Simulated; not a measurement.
**Settings compared: HfRh3**

Input:

```yaml
crystal:
  lattice:
    - [3.860113, 0.0, 0.0]
    - [0.0, 3.860113, 0.0]
    - [0.0, 0.0, 3.860113]
  atoms:
    - { symbol: Rh, position: [0.0, 0.5, 0.5] }
    - { symbol: Rh, position: [0.5, 0.0, 0.5] }
    - { symbol: Rh, position: [0.5, 0.5, 0.0] }
    - { symbol: Hf, position: [0.0, 0.0, 0.0] }
  symmetry: { tolerance: 0.0003 }
kpoints:
  mp_grid: { grid: [5, 5, 5], shift: [0, 0, 0] }
magnetization:
  spin_polarized: false
scf:
  occupations: { method: gaussian, width: 0.0633 }
hamiltonian:
  pseudopotentials: { kind: paw }
  xc: lda
basis:
  ecutwfc: 420
output:
  forces: true
  stress: true
  eigenvalues: true
  write_density: true
  write_potential: true
  elf: true
  volumetric_format: npy
relax:
  max_steps: 40
  cell: {}
```

The command:

```bash
dft run input.yaml --threads 1 --pin off --max-ram 2560MiB --backend cpu --events-out ev --progress --plain --runs-dir out
```

Origin of the cell: a known structure type with other elements, at an estimated volume, so it need not be a known compound.

Output of this run (shortened):

```
SCF iter   1: F=—  HF=-34315.867508 eV  Δρ=2.08e-2  dr2=2.62e-1  defer=7
SCF iter   2: F=—  HF=-34315.829055 eV  Δρ=9.62e-3  dr2=5.98e-2  defer=28
SCF iter   3: F=—  HF=-34315.817254 eV  Δρ=2.01e-3  dr2=3.80e-3  defer=28
SCF iter   4: F=—  HF=-34315.816492 eV  Δρ=1.06e-3  dr2=6.03e-4  defer=28
SCF iter   5: F=—  HF=-34315.815961 eV  Δρ=4.42e-4  dr2=1.12e-4  defer=28
SCF iter   6: F=—  HF=-34315.815944 eV  Δρ=8.60e-5  dr2=2.64e-6  defer=28
SCF iter   7: F=—  HF=-34315.815945 eV  Δρ=1.37e-5  dr2=5.86e-8
SCF iter   8: F=-34315.815945 eV  HF=-34315.815945 eV  Δρ=2.38e-6  dr2=2.40e-9
relax step   1: F+E_penalty+E_count = -34315.815945 eV  Δ(F+E_penalty+E_count) = +0.000e0 eV  max|allowed force component| = 0.0 eV/Å  Δτ_max = 0.0000 Å  P = +0.747 GPa  Ω = 57.518 Å³  (8 SCF […]
relax step   2: F+E_penalty+E_count = -34315.815501 eV  Δ(F+E_penalty+E_count) = +4.440e-4 eV  max|allowed force component| = 0.0 eV/Å  Δτ_max = 0.0000 Å  P = -0.941 GPa  Ω = 57.885 Å³  energ […]
relax step   3: F+E_penalty+E_count = -34315.816227 eV  Δ(F+E_penalty+E_count) = -2.811e-4 eV  max|allowed force component| = 0.0 eV/Å  Δτ_max = 0.0000 Å  P = -0.005 GPa  Ω = 57.679 Å³  energ […]
relax step   4: F+E_penalty+E_count = -34315.816329 eV  Δ(F+E_penalty+E_count) = -1.022e-4 eV  max|allowed force component| = 0.0 eV/Å  Δτ_max = 0.0000 Å  P = -0.006 GPa  Ω = 57.679 Å³  stress off target by 5.77e-3 GPa […]
SCF 4 converged in 8 iterations: F = -34315.816329 eV  dr2 = 4.19e-15
basis re-selected at this cell: Δ(F+E_penalty+E_count) = -1.022e-4 eV, ΔP = -0.001 GPa vs the last step (what re-selecting the basis moved, of the pressure what is left beyond the Pulay corre […]
SCF converged after 8 iterations
Free energy (F): -34315.816329 eV
Harris-Foulkes:  -34315.816329 eV  (|F-HF|=1.46e-11)
Internal energy: -34315.805462 eV  (E = F + TS)
E sigma→0 (E₀):  -34315.810896 eV
Entropy (-TS):   -0.010867 eV (-2.717 meV/atom)
Fermi energy:    23.130952 eV
--- Per-component energies (eV) ---
  E_band       = -59.913806
  E_kinetic    = 2154.727673
  E_local      = -9178.823602  (includes V_loc(G=0)·N_el)
  E_nonlocal   = -150.353714
  E_hartree    = 3817.117262
  E_xc         = -964.261504
  E_vxc        = -1107.338362  (∫ρ·V_xc dr)
  E_paw        = -17079.534683  (= ΣΔE_a)
  E_vpaw       = 587.637372  (= ΣTr[D̂ρ^β])
  E_aug_tail   = 0.002305  (compensation charges beyond the density's cutoff)
  E_ewald      = -12919.003888
  E_core_change = 4.324689  (= ΣΔE_core)
  E_smearing   = -0.010867  (= −TS)
  Σ components = -34315.816329   (vs F -34315.816329, Δ=0.00e0)
--- Forces (eV/Å), atoms counted from 1 ---
  atom   1  Rh     0.000000    -0.000000    -0.000000
  atom   2  Rh     0.000000     0.000000     0.000000
  atom   3  Rh    -0.000000    -0.000000    -0.000000
  atom   4  Hf     0.000000    -0.000000    -0.000000
  max |Σ_I F_I| component: 0.0 eV/Å
--- Stress (GPa, compression-positive) ---
       -0.005773       0.000000      -0.000000
        0.000000      -0.005773      -0.000000
       -0.000000      -0.000000      -0.005773
  P = ⅓ Tr σ = -0.0058 GPa (-0.058 kbar)
--- Relaxed structure (3 steps of the walk, 2 accepted, 1 SCFs on fresh bases) ---
  F+E_penalty+E_count = -34315.816329 eV   max|allowed force component| = 0.0 eV/Å   (the final SCF, on the basis selected at the relaxed cell)
  cell:  # Å, volume = 57.6795 Å³
    - [3.863732, 0.0, 0.0]
    - [0.0, 3.863732, 0.0]
    - [0.0, 0.0, 3.863732]
  atoms:
    - { symbol: Rh, position: [0.0, 0.5, 0.5] }
    - { symbol: Rh, position: [0.5, 0.0, 0.5] }
    - { symbol: Rh, position: [0.5, 0.5, 0.0] }
    - { symbol: Hf, position: [0.0, 0.0, 0.0] }
```

The same input was run again with these changes:

1. `scf.eigensolver.kind` default → davidson
2. `kpoints.mp_grid.shift` [0, 0, 0] → [0.5, 0.5, 0.5]
3. `accuracy` default → low; `basis.ecutwfc` 420 → "33.1 Ry"; `scf.initial_density.chi_scale` default → 0.0
4. `hamiltonian.xc` lda → gga; `scf.max_iter` default → 60

```tsv
run	end	SCF iterations	volume (Å³/atom)	max force component (eV/Å)	moment (μB)	ΔE(σ→0) (meV/atom)
base	converged	31	14.42	0.000	–	0
1	converged	31	14.42	0.000	–	0.00
2	converged	29	14.43	0.000	–	12.62
3	converged	32	14.42	0.000	–	-0.69
4	input refused	0	–	–	–	–
```

Energies are compared only where functional, datasets, charge and starting cell are the same.

Caveats of the base run: no moments, though an odd count or open d shells may carry them; no spin-orbit coupling, though heavy elements are present; the k mesh is coarse if the cell is a metal; the relaxation held the start's symmetry, so the end may be a saddle point.

The base run took 5.3 s of wall time on 1 CPU thread(s) of a shared host, from the program's own first density.
